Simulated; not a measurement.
The calculation used DFT PBE, scalar-relativistic, plane waves, PAW. All cells share a 420 eV cutoff and Γ-centred k meshes spaced at most about 0.3 Å⁻¹ (about 0.25 or finer for metals, 2π included). No spin polarisation in the final relaxations.

Temperature and zero-point effects are left out.

Two relaxed structures of Hf2ZrTe6:

A.

```xyz
9
Lattice="3.9749 0.0000 0.0000 -1.9875 3.4424 0.0000 0.0000 0.0000 21.4691" Properties=species:S:1:pos:R:3 pbc="T T T"
Zr    0.0000    0.0000   10.7345
Hf    0.0000    0.0000   17.8641
Hf    0.0000    0.0000    3.6050
Te    0.0000    2.2949   19.6385
Te    0.0000    2.2949    5.3779
Te    0.0000    2.2949   12.5350
Te    1.9875    1.1475    1.8306
Te    1.9875    1.1475    8.9341
Te    1.9875    1.1475   16.0911
```

B.

```xyz
9
Lattice="6.8949 0.0000 0.0000 -3.4475 5.9712 0.0000 0.0000 0.0000 7.1580" Properties=species:S:1:pos:R:3 pbc="T T T"
Zr    0.0000    0.0000    0.0000
Hf    3.4475    1.9904    0.0000
Hf    0.0000    3.9808    0.0000
Te    1.1565    2.0031    5.3804
Te   -2.2909    3.9680    5.3804
Te    4.5819    0.0000    5.3804
Te   -1.1565    2.0031    1.7777
Te    2.2909    3.9680    1.7777
Te    2.3130    0.0000    1.7777
```

Question: Which arrangement of the elements on these sites is preferred, and by what margin?

Answer: They are level within the accuracy (under 1 meV/atom apart). The two share one framework of sites and differ in which element sits where. A has Zr and Hf ordered on cadmium iodide sites, space group P-3m1 (No. 164), 32.6 Å³/atom and no gap on its mesh; B has Zr and Hf ordered on cadmium iodide sites, space group P-31m (No. 162), 32.7 Å³/atom and no gap. Counting Te atoms around Hf and Zr (those within 1.25 times the shortest such distance or 1.15 times the sum of covalent radii), A and B both have Hf 6, Zr 6. Both come from invented guesses.

For metals, differences of a few meV/atom aren't resolved. No dispersion correction is applied, so the spacing and binding between layers, chains or molecules are poorly described (P-3m1, P-31m), and this can change margins and order among such cells. Spin–orbit coupling, which can matter for Hf and Te, is left out. Cells relaxed within their symmetry can be saddle points.

Cost: of two of the runs behind this (PBE cell relaxation; inputs of 9 atoms), the shorter took 3.7 min of wall time and the longer 5.8 min, on one thread of Arm Neoverse V2. Launch command: `dft run input.yaml --threads 1 --pin off --max-ram 2560MiB --backend cpu --events-out ev --progress --plain --runs-dir out`. The hosts were shared, and the program was a development build.
